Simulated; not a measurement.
**Na3ClO: response at fixed volumes**

Aim: for Na3ClO, find the volume at zero pressure and see how it responds at chosen volumes.

Program: an electronic-structure code. Level of theory: DFT PBE, scalar-relativistic, plane waves, PAW. These are calculated values, not measurements.

1 further run of the same task is left out (it didn't finish).

### 1 The system as given

Symmetry: Pm-3m, No. 221, cubic system. The conventional cell has a = 4.840 Å, b = 4.840 Å, c = 4.840 Å, α = 90.00°, β = 90.00°, γ = 90.00°. Cl (site symmetry m-3m) has 12 Na at 3.42 Å as nearest neighbours. Around O (site symmetry m-3m) lie 6 Na at 2.42 Å. Na (site symmetry 4/mmm) is surrounded by 2 O at 2.42 Å and 4 Cl at 3.42 Å and 8 Na at 3.42 Å.

Coordinates:

```
Cl O Na
1.0
     4.84000    0.00000    0.00000
     0.00000    4.84000    0.00000
     0.00000    0.00000    4.84000
Cl O Na
1 1 3
Direct
  0.00000 0.00000 0.00000
  0.50000 0.50000 0.50000
  0.50000 0.50000 0.00000
  0.50000 0.00000 0.50000
  0.00000 0.50000 0.50000
```

This is a trial structure built by rule; it need not be a known or stable form of this composition.

This is a trial structure, the antiperovskite prototype, and another one may lie lower.

### 2 Coarse point 1 of the search for the rest volume

The input, input.yaml:

```yaml
crystal:
  lattice:
    - [4.84, 0.0, 0.0]
    - [0.0, 4.84, 0.0]
    - [0.0, 0.0, 4.84]
  atoms:
    - { symbol: Cl, position: [0.0, 0.0, 0.0] }
    - { symbol: O, position: [0.5, 0.5, 0.5] }
    - { symbol: Na, position: [0.5, 0.5, 0.0] }
    - { symbol: Na, position: [0.5, 0.0, 0.5] }
    - { symbol: Na, position: [0.0, 0.5, 0.5] }
basis:
  ecutwfc: 420
kpoints:
  mp_grid: { grid: [4, 4, 4] }
hamiltonian:
  xc: pbe
scf:
  occupations: { method: gaussian, width: 0.05 }
output:
  forces: true
  stress: true
  eigenvalues: true
```

The run is started by

```sh
$ dft run input.yaml --threads 1 --pin off --max-ram 1228MiB --backend cpu --events-out ev --progress --plain --runs-dir out
```

The log of the run:

```text
[... 36 lines left out ...]
SCF 1 converged in 7 iterations: F = -6110.663452 eV  dr2 = 7.81e-9
SCF converged after 7 iterations
Free energy (F): -6110.663452 eV
Harris-Foulkes:  -6110.663452 eV  (|F-HF|=2.19e-8)
Internal energy: -6110.663452 eV  (E = F + TS)
E sigma→0 (E₀):  -6110.663452 eV
Fermi energy:    2.538909 eV
--- Per-component energies (eV) ---
  E_band       = -715.607680
  E_kinetic    = 694.892998
  E_local      = -4772.375681  (includes V_loc(G=0)·N_el)
  E_nonlocal   = 421.411740
  E_hartree    = 1729.200946
  E_xc         = -298.380567
  E_vxc        = -366.974984  (∫ρ·V_xc dr)
  E_paw        = -1605.902473  (= ΣΔE_a)
  E_vpaw       = -150.967373  (= ΣTr[D̂ρ^β])
  E_aug_tail   = 0.002352  (compensation charges beyond the density's cutoff)
  E_ewald      = -2279.512768
  E_smearing   = -0.000000  (= −TS)
  E_closure    = -0.000000  (closes the sum)
  Σ components = -6110.663452   (vs F -6110.663452, Δ=0.00e0)
--- Forces (eV/Å), atoms counted from 1 ---
  atom   1  Cl    -0.00000000    -0.00000000     0.00000000
  atom   2  O      0.00000000     0.00000000     0.00000000
  atom   3  Na     0.00000000     0.00000000    -0.00000000
  atom   4  Na     0.00000000    -0.00000000     0.00000000
  atom   5  Na     0.00000000    -0.00000000    -0.00000000
  max |Σ_I F_I| component: 1.11e-28 eV/Å
--- Stress (GPa, compression-positive) ---
       -4.155931       0.000000       0.000000
       -0.000000      -4.155931       0.000000
        0.000000       0.000000      -4.155931
  P = ⅓ Tr σ = -4.1559 GPa (-41.559 kbar)
--- Band table (eV; the first three rows and the last of 10) ---
  k-point 0: bands = ["-48.9464", "-48.9400", "-48.9400", "-20.9337", "-20.9337", "-20.9337", "-20.9200", "-20.9200", "-20.9200", "-20.7309", "-20.7309", "-20.7309", "-12.5966", "-12.4198", "-0.7839", "-0.7839", "-0.7839", "1.7421", "1.7421", "1.7421", "3.3340", "7.0659", "7.0659", "10.3776"]
  k-point 1: bands = ["-48.9456", "-48.9408", "-48.9400", "-20.9325", "-20.9312", "-20.9312", "-20.9214", "-20.9214", "-20.9204", "-20.7375", "-20.7318", "-20.7318", "-12.5561", "-12.4282", "-1.0135", "-0.7551", "-0.7551", "1.3967", "1.7122", "1.7122", "4.1946", "7.0533", "7.3617", "9.8136"]
  k-point 2: bands = ["-48.9442", "-48.9421", "-48.9400", "-20.9312", "-20.9268", "-20.9268", "-20.9247", "-20.9247", "-20.9208", "-20.7443", "-20.7328", "-20.7328", "-12.4955", "-12.4566", "-1.2166", "-0.7253", "-0.7253", "1.1566", "1.6805", "1.6805", "5.5840", "6.0232", "7.7796", "9.4308"]
  k-point 9: bands = ["-48.9421", "-48.9421", "-48.9421", "-20.9494", "-20.9494", "-20.9494", "-20.9016", "-20.9016", "-20.9016", "-20.8179", "-20.7067", "-20.7067", "-12.4281", "-12.4062", "-1.0394", "-1.0394", "-1.0394", "1.2963", "1.2963", "1.2963", "7.6081", "7.6081", "7.6081", "8.1590"]
```

It took 3.4 s on 1 thread of an Arm CPU, shared host; peak memory 0.39 GiB.

### 3 Coarse point 2 of the search for the rest volume

Edit input.yaml of step 2 so:

```diff
@@ -2,5 +2,5 @@
   lattice:
-    - [4.84, 0.0, 0.0]
-    - [0.0, 4.84, 0.0]
-    - [0.0, 0.0, 4.84]
+    - [4.7834680916, 0.0, 0.0]
+    - [0.0, 4.7834680916, 0.0]
+    - [0.0, 0.0, 4.7834680916]
   atoms:
```

The run is started by

```sh
$ dft run input.yaml --threads 1 --pin off --max-ram 1228MiB --backend cpu --events-out ev --progress --plain --runs-dir out
```

The log of the run:

```text
[... 36 lines left out ...]
SCF 1 converged in 7 iterations: F = -6110.759625 eV  dr2 = 1.40e-8
SCF converged after 7 iterations
Free energy (F): -6110.759625 eV
Harris-Foulkes:  -6110.759625 eV  (|F-HF|=1.90e-8)
Internal energy: -6110.759625 eV  (E = F + TS)
E sigma→0 (E₀):  -6110.759625 eV
Fermi energy:    2.781279 eV
--- Per-component energies (eV) ---
  E_band       = -705.996411
  E_kinetic    = 695.652195
  E_local      = -4728.907955  (includes V_loc(G=0)·N_el)
  E_nonlocal   = 421.552211
  E_hartree    = 1712.031355
  E_xc         = -298.686328
  E_vxc        = -367.391432  (∫ρ·V_xc dr)
  E_paw        = -1605.951167  (= ΣΔE_a)
  E_vpaw       = -150.967738  (= ΣTr[D̂ρ^β])
  E_aug_tail   = 0.002533  (compensation charges beyond the density's cutoff)
  E_ewald      = -2306.452470
  E_smearing   = -0.000000  (= −TS)
  E_closure    = -0.000000  (closes the sum)
  Σ components = -6110.759625   (vs F -6110.759625, Δ=0.00e0)
--- Forces (eV/Å), atoms counted from 1 ---
  atom   1  Cl    -0.00000000    -0.00000000     0.00000000
  atom   2  O      0.00000000    -0.00000000     0.00000000
  atom   3  Na     0.00000000    -0.00000000    -0.00000000
  atom   4  Na     0.00000000    -0.00000000     0.00000000
  atom   5  Na     0.00000000     0.00000000    -0.00000000
  max |Σ_I F_I| component: 1.51e-28 eV/Å
--- Stress (GPa, compression-positive) ---
       -3.674438      -0.000000       0.000000
        0.000000      -3.674438       0.000000
        0.000000       0.000000      -3.674438
  P = ⅓ Tr σ = -3.6744 GPa (-36.744 kbar)
--- Band table (eV; the first three rows and the last of 10) ---
  k-point 0: bands = ["-48.6570", "-48.6495", "-48.6495", "-20.6480", "-20.6480", "-20.6480", "-20.6319", "-20.6319", "-20.6319", "-20.4391", "-20.4391", "-20.4391", "-12.4387", "-12.2542", "-0.6323", "-0.6323", "-0.6323", "1.9466", "1.9466", "1.9466", "3.6143", "7.3174", "7.3174", "10.8066"]
  k-point 1: bands = ["-48.6561", "-48.6505", "-48.6495", "-20.6465", "-20.6450", "-20.6450", "-20.6335", "-20.6335", "-20.6324", "-20.4473", "-20.4403", "-20.4403", "-12.3932", "-12.2629", "-0.8749", "-0.6019", "-0.6019", "1.5888", "1.9133", "1.9133", "4.4972", "7.3654", "7.6123", "10.1463"]
  k-point 2: bands = ["-48.6545", "-48.6520", "-48.6495", "-20.6449", "-20.6399", "-20.6399", "-20.6372", "-20.6372", "-20.6329", "-20.4555", "-20.4416", "-20.4416", "-12.3113", "-12.3078", "-1.0891", "-0.5705", "-0.5705", "1.3386", "1.8786", "1.8786", "5.8865", "6.4005", "8.0210", "9.7473"]
  k-point 9: bands = ["-48.6520", "-48.6520", "-48.6520", "-20.6653", "-20.6653", "-20.6653", "-20.6112", "-20.6112", "-20.6112", "-20.5403", "-20.4121", "-20.4121", "-12.2795", "-12.2051", "-0.9031", "-0.9031", "-0.9031", "1.4757", "1.4757", "1.4757", "7.9264", "7.9264", "7.9264", "8.5257"]
```

Run time: 2.9 s. Hardware: 1 thread of an Arm CPU, shared host; peak memory 0.37 GiB.

### 4 Coarse point 3 of the search for the rest volume

Edit input.yaml of step 3 so:

```diff
@@ -2,5 +2,5 @@
   lattice:
-    - [4.7834680916, 0.0, 0.0]
-    - [0.0, 4.7834680916, 0.0]
-    - [0.0, 0.0, 4.7834680916]
+    - [4.5246033402, 0.0, 0.0]
+    - [0.0, 4.5246033402, 0.0]
+    - [0.0, 0.0, 4.5246033402]
   atoms:
```

The run is started by

```sh
$ dft run input.yaml --threads 1 --pin off --max-ram 1228MiB --backend cpu --events-out ev --progress --plain --runs-dir out
```

The log of the run:

```text
[... 36 lines left out ...]
SCF 1 converged in 7 iterations: F = -6110.972739 eV  dr2 = 4.60e-9
SCF converged after 7 iterations
Free energy (F): -6110.972739 eV
Harris-Foulkes:  -6110.972738 eV  (|F-HF|=6.93e-9)
Internal energy: -6110.972739 eV  (E = F + TS)
E sigma→0 (E₀):  -6110.972739 eV
Fermi energy:    4.096191 eV
--- Per-component energies (eV) ---
  E_band       = -656.352941
  E_kinetic    = 699.914537
  E_local      = -4518.605048  (includes V_loc(G=0)·N_el)
  E_nonlocal   = 422.422134
  E_hartree    = 1630.218481
  E_xc         = -300.299081
  E_vxc        = -369.596259  (∫ρ·V_xc dr)
  E_paw        = -1606.215328  (= ΣΔE_a)
  E_vpaw       = -150.928096  (= ΣTr[D̂ρ^β])
  E_aug_tail   = 0.002398  (compensation charges beyond the density's cutoff)
  E_ewald      = -2438.410832
  E_smearing   = -0.000000  (= −TS)
  E_closure    = 0.000000  (closes the sum)
  Σ components = -6110.972739   (vs F -6110.972739, Δ=0.00e0)
--- Forces (eV/Å), atoms counted from 1 ---
  atom   1  Cl    -0.00000000     0.00000000     0.00000000
  atom   2  O      0.00000000    -0.00000000     0.00000000
  atom   3  Na     0.00000000    -0.00000000     0.00000000
  atom   4  Na     0.00000000    -0.00000000    -0.00000000
  atom   5  Na     0.00000000     0.00000000    -0.00000000
  max |Σ_I F_I| component: 1.35e-28 eV/Å
--- Stress (GPa, compression-positive) ---
        0.235168      -0.000000       0.000000
        0.000000       0.235168       0.000000
        0.000000       0.000000       0.235168
  P = ⅓ Tr σ = 0.2352 GPa (2.352 kbar)
--- Band table (eV; the first three rows and the last of 10) ---
  k-point 0: bands = ["-47.1931", "-47.1769", "-47.1769", "-19.2058", "-19.2058", "-19.2058", "-19.1710", "-19.1710", "-19.1710", "-18.9622", "-18.9622", "-18.9622", "-11.6446", "-11.3111", "0.1999", "0.1999", "0.1999", "3.0572", "3.0572", "3.0572", "5.1339", "8.5844", "8.5844", "12.5529"]
  k-point 1: bands = ["-47.1910", "-47.1790", "-47.1769", "-19.2019", "-19.1992", "-19.1992", "-19.1741", "-19.1741", "-19.1722", "-18.9820", "-18.9654", "-18.9654", "-11.5843", "-11.3016", "-0.1144", "0.2378", "0.2378", "2.6336", "3.0044", "3.0044", "6.1207", "8.8778", "8.9487", "11.7827"]
  k-point 2: bands = ["-47.1877", "-47.1823", "-47.1769", "-19.1970", "-19.1886", "-19.1886", "-19.1811", "-19.1811", "-19.1733", "-19.0028", "-18.9686", "-18.9686", "-11.5187", "-11.2970", "-0.3889", "0.2773", "0.2773", "2.3272", "2.9494", "2.9494", "7.4843", "8.4099", "9.2553", "11.3614"]
  k-point 9: bands = ["-47.1822", "-47.1822", "-47.1822", "-19.2310", "-19.2310", "-19.2310", "-19.1655", "-19.1357", "-19.1357", "-19.1357", "-18.9176", "-18.9176", "-11.4674", "-11.1017", "-0.1548", "-0.1548", "-0.1548", "2.4386", "2.4386", "2.4386", "9.5439", "9.5439", "9.5439", "10.4653"]
```

Wall time 2.6 s (1 thread of an Arm CPU, shared host); peak memory 0.37 GiB.

Symmetry fixes shape and atoms, so only the volume is sought, on a coarse mesh:

```csv
try,volume (Å³/atom),pressure (GPa)
1,22.676,-4.16
2,21.891,-3.67
3,18.526,0.24
```

### 5 Single point at 0.936 V0

The input, input.yaml:

```yaml
crystal:
  lattice:
    - [4.4259, 0.0, 0.0]
    - [0.0, 4.4259, 0.0]
    - [0.0, 0.0, 4.4259]
  atoms:
    - { symbol: Cl, position: [0.0, 0.0, 0.0] }
    - { symbol: O, position: [0.5, 0.5, 0.5] }
    - { symbol: Na, position: [0.5, 0.5, 0.0] }
    - { symbol: Na, position: [0.5, 0.0, 0.5] }
    - { symbol: Na, position: [0.0, 0.5, 0.5] }
basis:
  ecutwfc: 420
kpoints:
  mp_grid: { grid: [6, 6, 6] }
hamiltonian:
  xc: pbe
scf:
  occupations: { method: gaussian, width: 0.02 }
output:
  forces: true
  stress: true
  eigenvalues: true
```

The run is started by

```sh
$ dft run input.yaml --threads 1 --pin off --max-ram 1228MiB --backend cpu --events-out ev --progress --plain --runs-dir out
```

The log of the run:

```text
Warning: RAYON_NUM_THREADS=1 ignored (pool sized by the plan → 1); use --threads N
Engine: dft, aarch64-unknown-linux-gnu
Pseudopotentials: kind: paw
Pseudopotential: Cl, paw, valence charge 7, recommended cutoff 420 eV (normal), Cl.paw
Pseudopotential: O, paw, valence charge 6, recommended cutoff 420 eV (normal), O.paw
Pseudopotential: Na, paw, valence charge 9, recommended cutoff 420 eV (normal), Na.paw
Functional definition: PBE
  parameter kappa = 0.804
  parameter beta = 0.06672455060314922
  exchange = pbe_x(kappa = kappa, mu = beta*pi^2/3)
  correlation = pbe_c(beta = beta)
Crystal: 5 atoms, lattice volume = 86.697 Å³
Basis set: ecut = 420 eV, 1743 PW (Γ), exchange–correlation on 60×60×60 points (8 copies of the dense FFT grid, shifted against one another)
Bands: 25, of which v1, the nominal top of the filled ones, is band 20 counted from 1 (19 counted from 0)
Symmetry: 48 space group operations
Space group: Pm-3m (ITA 221), of the structure as read, at distance tolerance 4.4e-5 Å
k-points: 20 of 216
Non-local potential: Cl, projectors of the file, l = 0: 2, l = 1: 2, l = 2: 2
Non-local potential: O, projectors of the file, l = 0: 2, l = 1: 2, l = 2: 1
Non-local potential: Na, projectors of the file, l = 0: 3, l = 1: 2, l = 2: 1
PAW form: soft (Blöchl's): semilocal exchange-correlation on the pseudo side does not see the compensation charge
PAW one-centre angular grid: Cl, 110 points (default); XC on 64 Gauss nodes
PAW one-centre angular grid: O, 110 points (default); XC on 64 Gauss nodes
PAW one-centre angular grid: Na, 110 points (default); XC on 64 Gauss nodes
Initial density: superposition of atomic densities (neutral atoms: chi_scale 0, normalization atom), corrected by the library's trained network
Initial wavefunctions: pseudopotential atomic-orbital guess
Functional: x = pbe(κ = 0.804, μ = 0.2195149727645171), c = pbe(β = 0.06672455060314922)
SCF iter   1: F=—  HF=-6110.919936 eV  |F-HF|=—  |Δ(HF+E_count)|=         —  Δρ=1.70e-3  dr2=5.05e-3  ethr=1.77e-3  ⟨swp⟩=6.0  Hψ=2088  notcnv=0
preconditioner: auto → Resta (q_TF=auto, 2.398 Å⁻¹)  ε∞=2.3  [insulator: Δε(μ)=2.327 eV  Ē_g=20.670 eV  σ=0.020 eV  W_gap=1.00  n_scr=18 (ndim 8)  ℏωp=23.3 eV  f_vac=0.059  D(μ)=0.00/eV (n_scr^D=0)  ε∞_Penn≈2.3]
SCF iter   2: F=—  HF=-6110.918316 eV  |F-HF|=—  |Δ(HF+E_count)|=   1.62e-3  Δρ=1.62e-3  dr2=1.48e-3  ethr=1.26e-5  ⟨swp⟩=2.0  Hψ=879  notcnv=0  defer=19
SCF iter   3: F=—  HF=-6110.918125 eV  |F-HF|=—  |Δ(HF+E_count)|=   1.91e-4  Δρ=4.02e-4  dr2=3.05e-4  ethr=3.70e-6  ⟨swp⟩=2.0  Hψ=671  notcnv=0
automatic band count: iteration 3 solves 24 bands in place of 25: the levels show a gap, and the empty bands left out lie too high to hold charge; the band table lists the bands solved (type scf.n_extra_bands for more)
SCF iter   4: F=—  HF=-6110.918170 eV  |F-HF|=—  |Δ(HF+E_count)|=   4.56e-5  Δρ=2.03e-4  dr2=3.89e-5  ethr=7.63e-7  ⟨swp⟩=2.0  Hψ=599  notcnv=0
SCF iter   5: F=—  HF=-6110.919633 eV  |F-HF|=—  |Δ(HF+E_count)|=   1.46e-3  Δρ=8.90e-5  dr2=8.17e-6  ethr=9.72e-8  ⟨swp⟩=2.5  Hψ=832  notcnv=0
SCF iter   6: F=—  HF=-6110.919636 eV  |F-HF|=—  |Δ(HF+E_count)|=   2.74e-6  Δρ=2.02e-5  dr2=1.75e-7  ethr=2.04e-8  ⟨swp⟩=2.2  Hψ=806  notcnv=0
SCF iter   7: F=-6110.919636 eV  HF=-6110.919636 eV  |F-HF|=3.25e-9  |Δ(HF+E_count)|=   2.09e-7  Δρ=4.93e-6  dr2=1.99e-8  ethr=2.50e-10  ⟨swp⟩=5.0  Hψ=1841  notcnv=0
SCF 1 converged in 7 iterations: F = -6110.919636 eV  dr2 = 1.99e-8
SCF converged after 7 iterations
Free energy (F): -6110.919636 eV
Harris-Foulkes:  -6110.919636 eV  (|F-HF|=3.25e-9)
Internal energy: -6110.919636 eV  (E = F + TS)
E sigma→0 (E₀):  -6110.919636 eV
Fermi energy:    4.702214 eV
--- Per-component energies (eV) ---
  E_band       = -634.639531
  E_kinetic    = 701.952120
  E_local      = -4433.210529  (includes V_loc(G=0)·N_el)
  E_nonlocal   = 422.878155
  E_hartree    = 1597.605009
  E_xc         = -301.021407
  E_vxc        = -370.587652  (∫ρ·V_xc dr)
  E_paw        = -1606.334668  (= ΣΔE_a)
  E_vpaw       = -150.885598  (= ΣTr[D̂ρ^β])
  E_aug_tail   = 0.002256  (compensation charges beyond the density's cutoff)
  E_ewald      = -2492.790573
  E_smearing   = -0.000000  (= −TS)
  E_closure    = -0.000000  (closes the sum)
  Σ components = -6110.919636   (vs F -6110.919636, Δ=0.00e0)
--- Forces (eV/Å), atoms counted from 1 ---
  atom   1  Cl     0.00000000    -0.00000000    -0.00000000
  atom   2  O      0.00000000     0.00000000     0.00000000
  atom   3  Na     0.00000000    -0.00000000    -0.00000000
  atom   4  Na     0.00000000    -0.00000000    -0.00000000
  atom   5  Na     0.00000000    -0.00000000    -0.00000000
  max |Σ_I F_I| component: 5.50e-29 eV/Å
--- Stress (GPa, compression-positive) ---
        2.799164      -0.000000       0.000000
        0.000000       2.799164       0.000000
        0.000000       0.000000       2.799164
  P = ⅓ Tr σ = 2.7992 GPa (27.992 kbar)
--- Band table (eV; the first three rows and the last of 20) ---
  k-point 0: bands = ["-46.5676", "-46.5459", "-46.5459", "-18.5920", "-18.5920", "-18.5920", "-18.5449", "-18.5449", "-18.5449", "-18.3301", "-18.3301", "-18.3301", "-11.2936", "-10.8713", "0.5877", "0.5877", "0.5877", "3.5697", "3.5697", "3.5697", "5.8345", "9.1250", "9.1250", "13.1568"]
  k-point 1: bands = ["-46.5663", "-46.5472", "-46.5459", "-18.5895", "-18.5878", "-18.5878", "-18.5467", "-18.5467", "-18.5457", "-18.3437", "-18.3323", "-18.3323", "-11.2594", "-10.8609", "0.4069", "0.6078", "0.6078", "3.3187", "3.5388", "3.5388", "6.3530", "9.2653", "9.4136", "12.7484"]
  k-point 2: bands = ["-46.5630", "-46.5505", "-46.5459", "-18.5831", "-18.5774", "-18.5774", "-18.5520", "-18.5520", "-18.5472", "-18.3722", "-18.3369", "-18.3369", "-11.1887", "-10.8420", "0.0837", "0.6494", "0.6494", "2.9410", "3.4750", "3.4750", "7.4177", "9.5923", "9.6673", "12.2452"]
  k-point 19: bands = ["-46.5530", "-46.5530", "-46.5530", "-18.6201", "-18.6201", "-18.6201", "-18.5959", "-18.5016", "-18.5016", "-18.5016", "-18.2767", "-18.2767", "-11.0911", "-10.5845", "0.1941", "0.1941", "0.1941", "2.8781", "2.8781", "2.8781", "10.2394", "10.2394", "10.2394", "11.3359"]
```

Run time: 4.1 s. Hardware: 1 thread of an Arm CPU, shared host; peak memory 0.39 GiB.

(Part 1 of 2 ends here.)
